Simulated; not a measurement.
## BeCd2S3 (Cmc2_1) at 2 levels of theory

One geometry, relaxed with PBE; plane waves with PAW potentials, scalar-relativistic. No spin polarisation. Gaps are the least over mesh and band path; pressure is positive in compression.

```
Be Cd S
1.0
     5.90631   -3.41622    0.00000
     5.90631    3.41622    0.00000
     0.00000    0.00000    6.35261
Be Cd S
2 4 6
Direct
  0.84718 0.15282 0.49847
  0.15282 0.84718 0.99847
  0.48539 0.83261 0.49551
  0.51461 0.16739 0.99551
  0.16739 0.51461 0.49551
  0.83261 0.48539 0.99551
  0.83547 0.45634 0.59356
  0.54366 0.16453 0.59356
  0.12189 0.87811 0.65789
  0.45634 0.83547 0.09356
  0.16453 0.54366 0.09356
  0.87811 0.12189 0.15789
```

```tsv
level	cutoff (eV)	k mesh	gap (eV)	pressure (GPa)
PBE	420	6×6×4	1.97	0.0
```

**Question.** What comes out on the same cell with r2SCAN?

**Answer.**
| level | cutoff (eV) | k mesh | gap (eV) | pressure (GPa) |
| --- | --- | --- | --- | --- |
| r2SCAN | 500 | 6×6×4 | 2.45 | -1.2 |

The structure comes from a proposed guess; another structure or a mixture of phases may lie lower.

Timing: 4 of the runs behind this (inputs of 12 atoms) needed 29 s to 8.6 min of wall time each, on one thread of Intel Xeon at 2.7 GHz. The hosts were shared with other jobs. The program was a development build.
